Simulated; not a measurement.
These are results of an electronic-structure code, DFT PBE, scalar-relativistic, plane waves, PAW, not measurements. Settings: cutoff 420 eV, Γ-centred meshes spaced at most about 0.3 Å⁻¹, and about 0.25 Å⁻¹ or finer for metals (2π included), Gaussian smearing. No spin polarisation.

Each guess is relaxed in cell and atoms at zero pressure, on a coarse mesh first where it starts far from rest and then on a converged one. The steps can't lower the symmetry of the start, but it can rise. Energies are static (0 K, no zero-point motion).

Two unrelaxed guesses for Ir2Rh:

A.

```
CELL_PARAMETERS angstrom
2.72816 0.00000 0.00000
-1.36408 2.36266 0.00000
0.00000 0.00000 13.03067
ATOMIC_POSITIONS crystal
Ir 0.33333 0.66667 0.91667
Ir 0.33333 0.66667 0.25000
Ir 0.66667 0.33333 0.08333
Ir 0.66667 0.33333 0.75000
Rh 0.33333 0.66667 0.58333
Rh 0.66667 0.33333 0.41667
```

B.

```
CELL_PARAMETERS angstrom
2.73821 0.00000 0.00000
-1.36911 2.37136 0.00000
0.00000 0.00000 12.93516
ATOMIC_POSITIONS crystal
Ir 0.33333 0.66667 0.08333
Ir 0.33333 0.66667 0.41667
Ir 0.66667 0.33333 0.58333
Ir 0.66667 0.33333 0.91667
Rh 0.33333 0.66667 0.75000
Rh 0.66667 0.33333 0.25000
```

Task: Do they relax into the same structure? If not, which is lower?

Result: No. B ends lower, by 12 meV/atom. A: P-3m1 at 14.0 Å³/atom → P-3m1 at 14.4 Å³/atom; B: P6_3/mmc at 14.0 Å³/atom → P6_3/mmc at 14.4 Å³/atom. Counting all near atoms (those within 1.25 times the shortest distance at each site), the end of A and the end of B both have Ir 12, Rh 12. End of A. Conventional cell: a = 2.741 Å, c = 13.292 Å. Ir on its first site is surrounded by 12 Ir at 2.72–2.74 Å; Ir on its second site is surrounded by 3 Rh at 2.71 Å and 9 Ir at 2.72–2.74 Å; Rh has 3 Ir at 2.71 Å and 9 Rh at 2.72–2.74 Å. End of B. Conventional cell: a = 2.740 Å, c = 13.288 Å. Ir has 9 Ir at 2.71–2.74 Å and 3 Rh at 2.73 Å; Rh has 6 Ir at 2.73 Å and 6 Rh at 2.74 Å.

Ends held by symmetry can be saddle points. Neither end is the lowest form computed: that has Ir and Rh ordered on fcc sites, space group P-3m1 (No. 164) and lies 56 meV/atom below the better end. Even the lowest of the cells shown lies +0.04 eV/atom against the elements. The k mesh leaves some 4 meV/atom of noise in the energy of each metallic cell. These runs have no spin–orbit coupling, which can matter for Ir. Some types were kept out of the candidates beforehand, so the set may lack a known form.
